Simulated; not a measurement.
Energy ranking of Li₂Ca₃Ru structures

The calculation used DFT PBE, scalar-relativistic, plane waves, PAW. Settings: cutoff 420 eV, Γ-centred meshes spaced at most about 0.3 Å⁻¹, and about 0.25 Å⁻¹ or finer for metals (2π included), Gaussian smearing. Spin is collinear in cells that carry moments; the others ran without spin or lost their moments.

The zero of energy is the elements' standard structures at the same level; no fitted shifts are applied.

All energies are static (0 K, no zero-point motion). The comparison covers the computed candidates alone. The magnetic state reached may not be the lowest.

Invented guesses were relaxed alike, and ends that match in structure, energy and magnetic state were merged. ΔE counts from the first row. Coordination counts all near atoms (those within 1.25 times the shortest distance at each site; a plus sign parts nearer from farther groups; a slash parts the counts of unlike sites). The ends were matched against large subsets of the Crystallography Open Database and the Materials Project, so a missing match doesn't prove that a structure is unreported.

```csv
#,reached from,type and space group,atoms,Å³/atom,coordination,ΔE (meV/atom),gap on mesh (eV),moments,in databases
1,Li2PrO3 type (Cmmm),Cmmm (No. 65),6,30.9,"Li 7, Ca 2+2/2+5, Ru 6+2",0,0.00,none,no match
2,random cell,P-62m (No. 189),6,27.1,"Li 6+6, Ca 8, Ru 6",47,0.00,none,no match
3,random cell,P6/mmm (No. 191),6,35.9,"Li 9, Ca 10, Ru 6",608,0.00,"parallel, 1.4 μB",no match
4,ScCo3B2 type (P6/mmm),P6/mmm (No. 191),6,31.0,"Li 6+6, Ca 8, Ru 18",744,0.00,"parallel, 2.1 μB",no match
```

The lowest: Space group Cmmm (No. 65), orthorhombic, a = 5.561 Å, b = 19.448 Å, c = 3.426 Å. Around Li lie 2 Li at 3.15 Å, 3 Ca at 3.40–3.42 Å and 2 Li at 3.43 Å; Ca on a site of symmetry mmm has 2 Ru at 2.78 Å and 2 Ca at 3.43 Å; around Ca on a site of symmetry m2m lie 2 Ru at 2.77 Å, 3 Li at 3.40–3.42 Å and 2 Ca at 3.43 Å; Ru is surrounded by 6 Ca at 2.77–2.78 Å and 2 Ru at 3.43 Å. Its energy over the elements is +0.24 eV/atom. The separate elements lie lower, so it is unstable against them. An observed structure of this formula, if there is one, may be missing.

```cif
data_structure
_symmetry_space_group_name_H-M 'Cmmm'
_symmetry_Int_Tables_number 65
_cell_length_a 5.5611
_cell_length_b 19.4481
_cell_length_c 3.4257
_cell_angle_alpha 90.000
_cell_angle_beta 90.000
_cell_angle_gamma 90.000
_cell_volume 370.50
loop_
_atom_site_label
_atom_site_type_symbol
_atom_site_symmetry_multiplicity
_atom_site_Wyckoff_symbol
_atom_site_fract_x
_atom_site_fract_y
_atom_site_fract_z
_atom_site_occupancy
Li1 Li 4 j 0.00000 0.28781 0.50000 1
Ca1 Ca 2 b 0.50000 0.00000 0.00000 1
Ca2 Ca 4 j 0.00000 0.11182 0.50000 1
Ru1 Ru 2 a 0.00000 0.00000 0.00000 1
```

The second: Space group P-62m (No. 189), hexagonal, a = 6.530 Å, c = 4.401 Å. Li has 6 Ca at 3.19 Å, 3 Li at 3.77 Å and 3 Ru at 3.77 Å; Ca has 2 Ru at 2.92 Å, 4 Li at 3.19 Å and 2 Ca at 3.32 Å; around Ru lie 6 Ca at 2.92 Å. Counting all near atoms, the first has Li 7, Ca 2+2/2+5, Ru 6+2 and the second has Li 6+6, Ca 8, Ru 6. Cells relaxed within their symmetry can be saddle points. Some structure types and database cells were kept out of the candidates from the start, so a known form may be missing.
